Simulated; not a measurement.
# Cd in Cu(111), 2x2: scattering by a point defect

Aim: the resistance that Cd in Cu(111), 2x2 adds to the host.

Method: plane-wave DFT, PBE, PAW files; ballistic transport by layer matching (Landauer), zero bias; PAW set soft_1, in the first sound run; inputs show where later runs differ.

## 1. Set-up

The cell holds 44 atoms: 43 Cu and 1 Cd. Cell: a = 5.112 Å, b = 5.112 Å, c = 23.005 Å, α = 86.8°, β = 93.2°, γ = 120.0°. It derives from Cu. Regions: lead, 24 atoms (24 Cu); scattering region, 20 atoms (19 Cu and 1 Cd). The structure is stacked along c, and the current runs across the ab planes.

## 2. Transmission at ideal sites

The defect sits in one plane of the supercell, all atoms on ideal sites; the layers about the cell's end are the lead. The mesh across the current, 12×12, is finer than the density's, because channels open and close sharply across the zone. Energies from -0.1 to 0.1 eV in steps of 0.05 eV are too few for the program's thermal sum, so it prints no conductance; for a metal the transmission near the Fermi level serves, at a fraction of the cost.

File input.yaml:

```yaml
crystal:
  lattice:
    - [5.1123254594, 0.0, 0.0]
    - [-2.5561627297, 4.4274037203, 0.0]
    - [-1.2780813649, 0.73790062, 22.9580794202]
  atoms:
    - { symbol: Cu, position: [0.0075757576, 0.9924242424, 0.0454545455] }
    - { symbol: Cu, position: [0.0075757576, 0.4924242424, 0.0454545455] }
    - { symbol: Cu, position: [0.5075757576, 0.9924242424, 0.0454545455] }
    - { symbol: Cu, position: [0.5075757576, 0.4924242424, 0.0454545455] }
    - { symbol: Cu, position: [0.1893939394, 0.3106060606, 0.1363636364] }
    - { symbol: Cu, position: [0.1893939394, 0.8106060606, 0.1363636364] }
    - { symbol: Cu, position: [0.6893939394, 0.3106060606, 0.1363636364] }
    - { symbol: Cu, position: [0.6893939394, 0.8106060606, 0.1363636364] }
    - { symbol: Cu, position: [0.3712121212, 0.1287878788, 0.2272727273] }
    - { symbol: Cu, position: [0.3712121212, 0.6287878788, 0.2272727273] }
    - { symbol: Cu, position: [0.8712121212, 0.1287878788, 0.2272727273] }
    - { symbol: Cu, position: [0.8712121212, 0.6287878788, 0.2272727273] }
    - { symbol: Cu, position: [0.053030303, 0.946969697, 0.3181818182] }
    - { symbol: Cu, position: [0.053030303, 0.446969697, 0.3181818182] }
    - { symbol: Cu, position: [0.553030303, 0.946969697, 0.3181818182] }
    - { symbol: Cu, position: [0.553030303, 0.446969697, 0.3181818182] }
    - { symbol: Cu, position: [0.2348484848, 0.2651515152, 0.4090909091] }
    - { symbol: Cu, position: [0.2348484848, 0.7651515152, 0.4090909091] }
    - { symbol: Cu, position: [0.7348484848, 0.2651515152, 0.4090909091] }
    - { symbol: Cu, position: [0.7348484848, 0.7651515152, 0.4090909091] }
    - { symbol: Cd, position: [0.4166666667, 0.0833333333, 0.5] }
    - { symbol: Cu, position: [0.4166666667, 0.5833333333, 0.5] }
    - { symbol: Cu, position: [0.9166666667, 0.0833333333, 0.5] }
    - { symbol: Cu, position: [0.9166666667, 0.5833333333, 0.5] }
    - { symbol: Cu, position: [0.0984848485, 0.9015151515, 0.5909090909] }
    - { symbol: Cu, position: [0.0984848485, 0.4015151515, 0.5909090909] }
    - { symbol: Cu, position: [0.5984848485, 0.9015151515, 0.5909090909] }
    - { symbol: Cu, position: [0.5984848485, 0.4015151515, 0.5909090909] }
    - { symbol: Cu, position: [0.2803030303, 0.2196969697, 0.6818181818] }
    - { symbol: Cu, position: [0.2803030303, 0.7196969697, 0.6818181818] }
    - { symbol: Cu, position: [0.7803030303, 0.2196969697, 0.6818181818] }
    - { symbol: Cu, position: [0.7803030303, 0.7196969697, 0.6818181818] }
    - { symbol: Cu, position: [0.4621212121, 0.0378787879, 0.7727272727] }
    - { symbol: Cu, position: [0.4621212121, 0.5378787879, 0.7727272727] }
    - { symbol: Cu, position: [0.9621212121, 0.0378787879, 0.7727272727] }
    - { symbol: Cu, position: [0.9621212121, 0.5378787879, 0.7727272727] }
    - { symbol: Cu, position: [0.1439393939, 0.8560606061, 0.8636363636] }
    - { symbol: Cu, position: [0.1439393939, 0.3560606061, 0.8636363636] }
    - { symbol: Cu, position: [0.6439393939, 0.8560606061, 0.8636363636] }
    - { symbol: Cu, position: [0.6439393939, 0.3560606061, 0.8636363636] }
    - { symbol: Cu, position: [0.3257575758, 0.1742424242, 0.9545454545] }
    - { symbol: Cu, position: [0.3257575758, 0.6742424242, 0.9545454545] }
    - { symbol: Cu, position: [0.8257575758, 0.1742424242, 0.9545454545] }
    - { symbol: Cu, position: [0.8257575758, 0.6742424242, 0.9545454545] }
kpoints:
  mp_grid: { grid: [5, 5, 1] }
hamiltonian:
  xc: pbe
  pseudopotentials: { kind: paw, paw: { folder: soft_1 } }
scf:
  occupations: { method: fermi_dirac, width: 0.1 }
output:
  transmission: { leads: [[0, 4]], kmesh: [12, 12], e_range: [-0.1, 0.1], de: 0.05 }
  write_potential: true
  write_density: true
  volumetric_format: npy
  elf: true
```

Started as:

```bash
> dft run input.yaml --threads 4 --pin off --max-ram 15360MiB --backend cpu --events-out ev --progress --plain --runs-dir out
```

Numbers of over 12 decimals in the logs are rounded to 6 here.

The program printed:

```text
Engine: dft, x86_64-unknown-linux-gnu
Pseudopotentials: kind: paw
Pseudopotential: Cu, paw, valence charge 19, recommended cutoff 420 eV (normal), soft_1/Cu.paw
Pseudopotential: Cd, paw, valence charge 20, recommended cutoff 420 eV (normal), soft_1/Cd.paw
Functional definition: PBE
  parameter kappa = 0.804
  parameter beta = 0.066725
  exchange = pbe_x(kappa = kappa, mu = beta*pi^2/3)
  correlation = pbe_c(beta = beta)
Crystal: 44 atoms, lattice volume = 519.641 Å³
Basis set: ecut = 420 eV, 10219 PW (Γ)
Bands: 503, of which v1, the nominal top of the filled ones, is band 419 counted from 1 (418 counted from 0)
Symmetry: 4 space group operations
Space group: C2/m (ITA 12), of the structure as read, at distance tolerance 8.0e-5 Å
k-points: 9 of 25
Non-local potential: Cu, projectors of the file, l = 0: 3, l = 1: 2, l = 2: 3, l = 3: 1
Non-local potential: Cd, projectors of the file, l = 0: 3, l = 1: 2, l = 2: 2, l = 3: 1
PAW form: soft (Blöchl's): semilocal exchange-correlation on the pseudo side does not see the compensation charge
PAW one-centre angular grid: Cu, 590 points (default); XC on 64 Gauss nodes
PAW one-centre angular grid: Cd, 590 points (default); XC on 64 Gauss nodes
Initial density: superposition of atomic densities (chi_scale 0.1, normalization cell, long waves 10 % of neutral atoms (reshape's long-wave potential 1.10 eV rms, cloud 2.76 Å wide))
Initial wavefunctions: pseudopotential atomic-orbital guess
Functional: x = pbe(κ = 0.804, μ = 0.219515), c = pbe(β = 0.066725)
SCF iter   1: F=—  HF=-293187.536954 eV  |F-HF|=—  |Δ(HF+E_count)|=         —  Δρ=3.09e-1  dr2=1.27e3  ethr=3.10e-3  ⟨swp⟩=4.7  Hψ=13460  notcnv=0  defer=22
preconditioner: auto → Kerker (q_TF=auto, 2.954 Å⁻¹)  [metal: Δε(μ)=0.006 eV  Ē_g=9.447 eV  σ=0.100 eV  W_gap=0.01  n_scr=240 (ndim 8)  ℏωp=35.9 eV  f_vac=0.000  D(μ)=36.18/eV (n_scr^D=374)]
SCF iter   2: F=—  HF=-293149.479278 eV  |F-HF|=—  |Δ(HF+E_count)|=    3.81e1  Δρ=1.06e-1  dr2=4.66e2  ethr=3.10e-3  ⟨swp⟩=2.0  Hψ=8490  notcnv=0  defer=505
SCF iter   3: F=—  HF=-293141.111082 eV  |F-HF|=—  |Δ(HF+E_count)|=    8.37e0  Δρ=6.18e-2  dr2=1.71e2  ethr=3.10e-3  ⟨swp⟩=2.2  Hψ=7036  notcnv=0  defer=544
SCF iter   4: F=—  HF=-293137.666668 eV  |F-HF|=—  |Δ(HF+E_count)|=    3.44e0  Δρ=2.88e-2  dr2=1.00e2  ethr=3.10e-3  ⟨swp⟩=2.6  Hψ=6229  notcnv=0  defer=544
SCF iter   5: F=—  HF=-293137.947110 eV  |F-HF|=—  |Δ(HF+E_count)|=   2.80e-1  Δρ=2.53e-2  dr2=7.55e1  ethr=3.10e-3  ⟨swp⟩=1.2  Hψ=5213  notcnv=0  defer=546
SCF iter   6: F=—  HF=-293136.951774 eV  |F-HF|=—  |Δ(HF+E_count)|=   9.95e-1  Δρ=1.14e-2  dr2=2.38e1  ethr=3.10e-3  ⟨swp⟩=2.1  Hψ=4080  notcnv=0  defer=547
SCF iter   7: F=—  HF=-293136.491159 eV  |F-HF|=—  |Δ(HF+E_count)|=   4.61e-1  Δρ=1.02e-2  dr2=4.61e0  ethr=2.85e-3  ⟨swp⟩=1.3  Hψ=5215  notcnv=0  defer=558
SCF iter   8: F=—  HF=-293136.589824 eV  |F-HF|=—  |Δ(HF+E_count)|=   9.87e-2  Δρ=7.33e-3  dr2=1.68e0  ethr=5.51e-4  ⟨swp⟩=2.0  Hψ=4000  notcnv=0  defer=563
SCF iter   9: F=—  HF=-293136.558724 eV  |F-HF|=—  |Δ(HF+E_count)|=   3.11e-2  Δρ=3.25e-3  dr2=4.29e-1  ethr=2.01e-4  ⟨swp⟩=1.1  Hψ=3959  notcnv=0  defer=563
SCF iter  10: F=—  HF=-293136.553550 eV  |F-HF|=—  |Δ(HF+E_count)|=   5.17e-3  Δρ=6.57e-4  dr2=2.50e-2  ethr=5.12e-5  ⟨swp⟩=1.0  Hψ=3958  notcnv=0  defer=563
SCF iter  11: F=—  HF=-293136.553259 eV  |F-HF|=—  |Δ(HF+E_count)|=   2.92e-4  Δρ=3.95e-4  dr2=6.21e-3  ethr=2.98e-6  ⟨swp⟩=1.9  Hψ=4118  notcnv=0  defer=565
SCF iter  12: F=—  HF=-293136.553200 eV  |F-HF|=—  |Δ(HF+E_count)|=   5.85e-5  Δρ=1.48e-4  dr2=7.34e-4  ethr=7.42e-7  ⟨swp⟩=1.0  Hψ=4101  notcnv=0  defer=565
SCF iter  13: F=—  HF=-293136.553141 eV  |F-HF|=—  |Δ(HF+E_count)|=   5.94e-5  Δρ=2.16e-4  dr2=2.98e-4  ethr=8.77e-8  ⟨swp⟩=2.0  Hψ=5434  notcnv=0  defer=565
SCF iter  14: F=—  HF=-293136.553120 eV  |F-HF|=—  |Δ(HF+E_count)|=   2.06e-5  Δρ=3.53e-5  dr2=2.13e-5  ethr=3.57e-8  ⟨swp⟩=2.0  Hψ=5674  notcnv=0  defer=565
SCF iter  15: F=—  HF=-293136.552984 eV  |F-HF|=—  |Δ(HF+E_count)|=   1.36e-4  Δρ=2.36e-5  dr2=7.04e-6  ethr=2.54e-9  ⟨swp⟩=2.2  Hψ=6455  notcnv=0  defer=568
SCF iter  16: F=—  HF=-293136.552984 eV  |F-HF|=—  |Δ(HF+E_count)|=   2.41e-7  Δρ=1.64e-5  dr2=3.39e-6  ethr=8.41e-10  ⟨swp⟩=2.1  Hψ=5974  notcnv=0  defer=568
SCF iter  17: F=—  HF=-293136.552984 eV  |F-HF|=—  |Δ(HF+E_count)|=   3.24e-7  Δρ=5.50e-6  dr2=5.62e-7  ethr=4.05e-10  ⟨swp⟩=2.0  Hψ=5872  notcnv=0  defer=568
SCF iter  18: F=-293136.552984 eV  HF=-293136.552984 eV  |F-HF|=6.90e-8  |Δ(HF+E_count)|=   6.26e-8  Δρ=3.18e-6  dr2=6.07e-8  ethr=1.19e-11  ⟨swp⟩=6.3  Hψ=17839  notcnv=0
SCF 1 converged in 18 iterations: F = -293136.552984 eV  dr2 = 6.07e-8
  greatest PAW one-centre occupation: 1.000 electrons in one spin orbital (limit 2), on the Cd atom at site 20 (counted from 0), in its partial waves of l = 0
transmission: 151 of 1505 steps passed
transmission: 303 of 1505 steps passed
[...]
transmission: 1505 of 1505 steps passed
SCF converged after 18 iterations
Free energy (F): -293136.552984 eV
Harris-Foulkes:  -293136.552984 eV  (|F-HF|=6.90e-8)
Internal energy: -293136.051657 eV  (E = F + TS)
E sigma→0 (E₀):  -293136.302320 eV
Entropy (-TS):   -0.501327 eV (-11.394 meV/atom)
Fermi energy:    16.617701 eV
--- Per-component energies (eV) ---
  E_band       = -15926.648397
  E_kinetic    = 11706.414797
  E_local      = -195572.245026  (includes V_loc(G=0)·N_el)
  E_nonlocal   = 38375.616864
  E_hartree    = 83008.896965
  E_xc         = -3130.743283
  E_vxc        = -4037.116667  (∫ρ·V_xc dr)
  E_paw        = -82133.183567  (= ΣΔE_a)
  E_vpaw       = -32417.198130  (= ΣTr[D̂ρ^β])
  E_aug_tail   = 0.044525  (compensation charges beyond the density's cutoff)
  E_ewald      = -145390.852931
  E_smearing   = -0.501327  (= −TS)
  E_closure    = 0.000000  (closes the sum)
  Σ components = -293136.552984   (vs F -293136.552984, Δ=0.00e0)
--- Band table (eV; the first three rows and the last of 9) ---
  k-point 0: bands = [... 415 lower, 16.7917, 16.8044, 17.1302, 17.1308, 17.1710, 17.1714, 17.4084, 17.4115, ... 80 higher]
  k-point 1: bands = [... 415 lower, 16.3019, 16.3876, 16.4607, 16.5530, 16.5633, 16.6079, 16.7316, 16.8716, ... 80 higher]
  k-point 2: bands = [... 415 lower, 16.3799, 16.4150, 16.4945, 16.5583, 16.6643, 16.9388, 16.9679, 17.0209, ... 80 higher]
  k-point 8: bands = [... 415 lower, 16.4040, 16.4146, 16.4553, 16.4586, 16.6815, 16.6819, 16.8268, 16.8299, ... 80 higher]
--- Transmission ---
  basis      : 199 plane waves across, 35 finite elements along
  points     : 43, standing for a mesh of 12 x 12
  energies   : 5 from -0.100000 to 0.100000 eV about the Fermi level, 0.050000 eV apart; the leads are filled to 0.000000 eV, and channels, transmission and decay are at 0.000000 eV
  crystal 0  : Cu4, at the sites [0, 4], period 2.0871 Å, over 20.87 Å; its Hamiltonian steps by up to 1.3 meV
    offset         : up to 0.0000 Å between an atom of the period and one for which it stands
    channels       : 3.145833e0 a spin
    conductance    : none, the energies end too early or step too widely for 300 K: set another output.transmission.e_range or a lower de, or, where they end at an eighth of basis.ecutwfc, a higher one
  junction   : crystal 0 to crystal 0, 0.70 to 21.57 Å
    transmission   : 3.093385e0 a spin
    conductance    : none, the energies end too early or step too widely for 300 K: set another output.transmission.e_range or a lower de, or, where they end at an eighth of basis.ecutwfc, a higher one
```

Wall time 6.6 min (4 threads of Intel Xeon Platinum 8259CL at 2.50GHz (Skylake/Cascade Lake), shared host); peak memory 5.2 GiB.

In the SCF lines HF is the Harris–Foulkes energy and dr2 the Hartree energy of the density residual, in eV; the loop may stop once dr2 is under the threshold and the program's other checks hold. Hψ counts applications of the Hamiltonian.

This run has no spin polarisation although its electron count is odd.

Numbers from this step:

* free energy: -293136.5530 eV
* energy at zero smearing: -293136.3023 eV
* Fermi energy: 16.62 eV
* cell area: 22.63 Å²
* transmission per spin nearest the Fermi level: 3.093
* open channels per spin nearest the Fermi level: 3.146
* step of the lead's potential: 1.3 meV

Per spin. Table of transmission, zone mean by energy, zero at the Fermi level:

```tsv
energy (eV)	transmission, zone mean
-0.1000	3.08
-0.0500	3.09
0.0000	3.09
0.0500	3.10
0.1000	3.10
```

Per spin. The open channels, zone mean, lead stays at 3.15 for energy from -0.1 to 0.1 eV.

Transmission over k1 and k2. At 0.0000 eV from the Fermi level.

Values, 12 rows by 12 columns:
```
2.99 3.91 2.98 2.98 2.98 2.98 3.91 2.99 2.99 2.99 2.99 2.99
2.99 2.98 3.90 2.97 2.97 2.97 3.90 2.98 2.99 2.99 2.99 2.99
2.99 2.98 2.97 3.86 2.88 2.88 3.86 2.97 2.98 2.99 2.99 2.99
2.99 2.98 2.97 2.88 2.93 2.86 2.93 2.88 2.97 2.98 2.99 2.99
2.99 2.98 2.97 2.88 2.86 2.84 2.84 2.86 2.88 2.97 2.98 2.99
3.91 3.91 3.90 3.86 2.93 2.84 2.89 2.84 2.93 3.86 3.90 3.91
2.99 2.99 2.98 2.97 2.88 2.86 2.84 2.84 2.86 2.88 2.97 2.98
2.99 2.99 2.99 2.98 2.97 2.88 2.93 2.86 2.93 2.88 2.97 2.98
2.99 2.99 2.99 2.99 2.98 2.97 3.86 2.88 2.88 3.86 2.97 2.98
2.99 2.99 2.99 2.99 2.99 2.98 3.90 2.97 2.97 2.97 3.90 2.98
2.99 2.99 2.99 2.99 2.99 2.99 3.91 2.98 2.98 2.98 2.98 3.91
3.91 2.99 2.99 2.99 2.99 2.99 3.91 2.99 2.99 2.99 2.99 2.99
```
Columns: k1 (b1) from -0.5 to 0.417; rows upwards: k2 (b2) from -0.5 to 0.417.

Open channels over k1 and k2. At 0.0000 eV from the Fermi level.

Values, 12 rows by 12 columns:
```
3.00 4.00 3.00 3.00 3.00 3.00 4.00 3.00 3.00 3.00 3.00 3.00
3.00 3.00 4.00 3.00 3.00 3.00 4.00 3.00 3.00 3.00 3.00 3.00
3.00 3.00 3.00 4.00 3.00 3.00 4.00 3.00 3.00 3.00 3.00 3.00
3.00 3.00 3.00 3.00 3.00 3.00 3.00 3.00 3.00 3.00 3.00 3.00
3.00 3.00 3.00 3.00 3.00 3.00 3.00 3.00 3.00 3.00 3.00 3.00
4.00 4.00 4.00 4.00 3.00 3.00 3.00 3.00 3.00 4.00 4.00 4.00
3.00 3.00 3.00 3.00 3.00 3.00 3.00 3.00 3.00 3.00 3.00 3.00
3.00 3.00 3.00 3.00 3.00 3.00 3.00 3.00 3.00 3.00 3.00 3.00
3.00 3.00 3.00 3.00 3.00 3.00 4.00 3.00 3.00 4.00 3.00 3.00
3.00 3.00 3.00 3.00 3.00 3.00 4.00 3.00 3.00 3.00 4.00 3.00
3.00 3.00 3.00 3.00 3.00 3.00 4.00 3.00 3.00 3.00 3.00 4.00
4.00 3.00 3.00 3.00 3.00 3.00 4.00 3.00 3.00 3.00 3.00 3.00
```
Columns: k1 (b1) from -0.5 to 0.417; rows upwards: k2 (b2) from -0.5 to 0.417.

ELF in the ca plane at fractional y = 0.083, with atoms of Cd and Cu within 0.2 Å of it. It is the smooth field of the valence electrons, not physical close to the nuclei.

Values, 8 rows by 16 columns, each cell a mean:
```
0.23 0.24 0.21 0.20 0.24 0.22 0.24 0.27 0.22 0.39 0.24 0.25 0.23 0.23 0.19 0.26
0.22 0.24 0.23 0.21 0.22 0.20 0.22 0.22 0.19 0.18 0.21 0.18 0.20 0.16 0.21 0.19
0.22 0.22 0.18 0.20 0.17 0.17 0.19 0.17 0.22 0.21 0.20 0.17 0.19 0.15 0.21 0.18
0.20 0.20 0.20 0.21 0.17 0.17 0.20 0.20 0.27 0.36 0.22 0.21 0.22 0.20 0.19 0.27
0.23 0.24 0.21 0.20 0.24 0.22 0.25 0.27 0.43 0.67 0.26 0.25 0.24 0.23 0.19 0.26
0.22 0.24 0.23 0.21 0.22 0.20 0.22 0.22 0.29 0.36 0.21 0.19 0.20 0.16 0.21 0.19
0.22 0.22 0.18 0.20 0.17 0.17 0.19 0.17 0.22 0.21 0.20 0.17 0.19 0.15 0.21 0.18
0.20 0.20 0.20 0.21 0.17 0.17 0.20 0.19 0.19 0.17 0.22 0.20 0.22 0.20 0.19 0.27
```
Columns run along c (16.0 Å, from fractional 0.11 to 0.80 of the cell), rows up along a (5.1 Å). Atoms in or near the plane, at fractional coordinates: Cd at (0.50, 0.42), Cu at (0.50, 0.92), Cu at (0.77, 0.46), Cu at (0.77, 0.96).

Electrostatic potential energy in the ca plane at fractional y = 0.083, with atoms of Cd and Cu within 0.2 Å of it. With pseudopotentials it is smooth inside the atoms' cores, unlike the true potential.

Values in eV, 8 rows by 16 columns, each cell a mean:
```
 17  17 -18 -14  16  17  18  17 -14 -35  15  18  18  16   5 -32
 17  17 -22 -14  15  15  17  15   2 -10  15  12  13  -4  15   9
 16  17  10  12   0  -1  11   7  15  13  13   5  10 -11  15   8
 15  16  14  13   3   4  14  12   4  -5  13  15  17  13   6 -34
 17  17 -18 -14  16  17  18  16  -6 -15  12  18  18  16   5 -32
 17  17 -22 -14  15  15  17  14   2  -5  13  12  13  -4  15   9
 16  17  10  12   0  -1  11   7  15  13  13   5  10 -11  15   8
 15  16  14  13   3   4  14  13   5 -10  15  15  17  13   6 -34
```
Columns run along c (16.0 Å, from fractional 0.11 to 0.80 of the cell; values clipped at the 3rd and 97th percentile), rows up along a (5.1 Å). Atoms in or near the plane, at fractional coordinates: Cd at (0.50, 0.42), Cu at (0.50, 0.92), Cu at (0.77, 0.46), Cu at (0.77, 0.96).

Valence density in the ca plane at fractional y = 0.083, with atoms of Cd and Cu within 0.2 Å of it. It is the smooth field of the valence electrons, not physical close to the nuclei.

Ten steps, logarithmic in the rise over the least value, from '0' (0 e/Å³) to '9' (49 e/Å³), each cell a mean:
```
00000025531000000000000489620000000000003786
00000148851000000000000489620000000000001453
00000047841000000000000245300000000122100110
00000024420011100001100011000011000243100000
00000001100023310012100000000111000233100111
00000000000024310011100122100011000011001353
00000001100012100000000356420000000000003796
00000025531000000000001478630000000000003786
00000148851000000000001477630000000000001453
00000047841000000000001355410000000122100110
00000024420011100001100122100011000243100000
00000001100023310012100000000011000233100111
00000000000024310011100011100011000011001353
00000001100012100000000246310000000000003796
```
Columns run along c (16.0 Å, from fractional 0.11 to 0.80 of the cell), rows up along a (5.1 Å). Atoms in or near the plane, at fractional coordinates: Cd at (0.50, 0.42), Cu at (0.50, 0.92), Cu at (0.77, 0.46), Cu at (0.77, 0.96).

Over the solved energies the transmission per spin lies between 3.08 and 3.10, out of 3.15 channels of the lead on average (up to 3.15).

## 3. Resistance at ideal sites

This step: plane-wave DFT, PBE, PAW files; ballistic transport by layer matching (Landauer), zero bias; area resistance of the defect plane and resistivity an atomic per cent; PAW set soft_1.

This step gave:

```
area resistance                                                                                 : 0.01567 fΩ m²
T over the leads' mean channel count                                                            : 0.9834
resistivity per at.% scaled from this dense plane, with the factor 3/4 for isotropic scattering : 0.2253 µΩ cm
```

Averaged over the energies near the Fermi level, 98.3 % of the channels pass, which makes 0.0157 fΩ m².

By hand, with T and the leads' channels N averaged over the energies near the Fermi level: RA = A (h/2e²)(1/T − 1/N) = 22.63×10⁻²⁰ m² × 12 906 Ω × (1/3.094 − 1/3.146) = 0.0157 fΩ m². Per atomic per cent: RA × A / V_atom × 0.01 × 3/4 = 0.225 µΩ cm, with the host's V_atom = 11.81 Å³.

(Part 1 of 3 ends here.)

[Logs are printed without paths, hosts, clocks, repeated set-up lines and the standing remarks that a program may print on its own settings, such as how far it seeks lower states.]

[Hosts, paths, dates, database ids (printed as entryN), source tags and the programs' standing remarks are cut or masked in the printed files.]
